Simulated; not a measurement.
Input

```yaml
crystal:
  lattice:
    - [2.7616442453, 0.0, 0.0]
    - [-1.3808221226, 2.3916540727, 0.0]
    - [0.0, 0.0, 5.403160314]
  atoms:
    - { symbol: Cd, position: [0.3333333333, 0.6666666667, 0.25] }
    - { symbol: Cd, position: [0.6666666667, 0.3333333333, 0.75] }
hamiltonian:
  xc: lda
  pseudopotentials:
    kind: paw
    paw:
      Cd: "pseudopotentials/Cd.paw"
basis:
  ecutwfc: 420
  fft_grid_basis: typed
kpoints:
  mp_grid: { grid: [21, 21, 9], shift: [0, 0, 0] }
magnetization:
  spin_polarized: false
scf:
  occupations: { method: fermi_dirac, width: 0.1 }
output:
  stress: true
```

Terminal output

```
Warning: the record states the generating functional pbe (its physics header spells it `PBE`), which answers neither for hamiltonian.xc's functional nor for the lda family's — results may be inconsistent (PPs are generated against a specific XC)
Engine: dft, x86_64-unknown-linux-gnu
Pseudopotentials: kind: paw
Pseudopotential: Cd, paw, valence charge 20, recommended cutoff 420 eV (normal) 
Functional definition: SPW92
  exchange = slater_x
  correlation = pw_c
Crystal: 2 atoms, lattice volume = 35.687 Å³
Basis set: ecut = 420 eV, 673 PW (Γ)
Bands: 24, of which v1, the nominal top of the filled ones, is band 20 counted from 1 (19 counted from 0)
Symmetry: 24 space group operations
Space group: P63/mmc (ITA 194), of the structure as read, at distance tolerance 3.3e-5 Å
k-points: 240 of 3969
Non-local potential: Cd, projectors of the file, l = 0: 3, l = 1: 2, l = 2: 2, l = 3: 1
PAW form: soft (Blöchl's): semilocal exchange-correlation on the pseudo side does not see the compensation charge
PAW frozen core: Cd, regenerated for the run's functional, and the local potential with it (the file was generated under x = pbe(κ = 0.804, μ = 0.2195149727645171), c = pbe(β = 0.06672455060314922))
PAW one-centre angular grid: Cd, 590 points (default); XC on 64 Gauss nodes
Initial density: superposition of atomic densities (neutral atoms: chi_scale 0, normalization atom), corrected by the library's trained network
Initial wavefunctions: pseudopotential atomic-orbital guess
Functional: x = slater, c = lda
SCF iter   1: F=—  HF=-16235.605256 eV  |F-HF|=—  |Δ(HF+E_count)|=         —  Δρ=1.07e-2  dr2=2.89e-2  ethr=1.77e-3  ⟨swp⟩=5.5  Hψ=21908  notcnv=0
SCF iter   2: F=—  HF=-16235.596330 eV  |F-HF|=—  |Δ(HF+E_count)|=   8.93e-3  Δρ=3.52e-3  dr2=3.10e-3  ethr=7.23e-5  ⟨swp⟩=2.9  Hψ=12590  notcnv=0
SCF iter   3: F=—  HF=-16235.595435 eV  |F-HF|=—  |Δ(HF+E_count)|=   8.95e-4  Δρ=1.16e-3  dr2=2.87e-4  ethr=7.76e-6  ⟨swp⟩=2.0  Hψ=8049  notcnv=0
SCF iter   4: F=—  HF=-16235.595374 eV  |F-HF|=—  |Δ(HF+E_count)|=   6.06e-5  Δρ=1.68e-4  dr2=1.18e-5  ethr=7.18e-7  ⟨swp⟩=2.4  Hψ=9256  notcnv=0
SCF iter   5: F=—  HF=-16235.595378 eV  |F-HF|=—  |Δ(HF+E_count)|=   4.47e-6  Δρ=3.55e-5  dr2=4.44e-7  ethr=2.94e-8  ⟨swp⟩=2.4  Hψ=8494  notcnv=0
SCF iter   6: F=-16235.595378 eV  HF=-16235.595378 eV  |F-HF|=1.70e-9  |Δ(HF+E_count)|=   1.10e-7  Δρ=5.10e-6  dr2=6.40e-9  ethr=2.50e-10  ⟨swp⟩=4.0  Hψ=19206  notcnv=0
SCF 1 converged in 6 iterations: F = -16235.595378 eV  dr2 = 6.40e-9
SCF converged after 6 iterations
Free energy (F): -16235.595378 eV
Harris-Foulkes:  -16235.595378 eV  (|F-HF|=1.70e-9)
Internal energy: -16235.582155 eV  (E = F + TS)
E sigma→0 (E₀):  -16235.588767 eV
Entropy (-TS):   -0.013223 eV (-6.612 meV/atom)
Fermi energy:    18.231246 eV
--- Per-component energies (eV) ---
  E_band       = -661.889201
  E_kinetic    = 1015.289035
  E_local      = -5276.045050  (includes V_loc(G=0)·N_el)
  E_nonlocal   = 77.977235
  E_hartree    = 2522.713391
  E_xc         = -355.341547
  E_vxc        = -448.411701  (∫ρ·V_xc dr)
  E_paw        = -7890.787827  (= ΣΔE_a)
  E_vpaw       = -1076.130949  (= ΣTr[D̂ρ^β])
  E_aug_tail   = 0.000021  (compensation charges beyond the density's cutoff)
  E_ewald      = -6330.920549
  E_core_change = 1.533138  (= ΣΔE_core)
  E_smearing   = -0.013223  (= −TS)
  E_closure    = -0.000000  (closes the sum)
  Σ components = -16235.595378   (vs F -16235.595378, Δ=0.00e0)
--- Stress (GPa, compression-positive) ---
       16.619350      -0.000000       0.000000
       -0.000000      16.619350       0.000000
        0.000000       0.000000       7.276171
  P = ⅓ Tr σ = 13.5050 GPa (135.050 kbar)
```

Time and hardware: the run behind this (2 atoms in its input) needed 13 s of wall time on one thread (processor not recorded). The program was a development build.
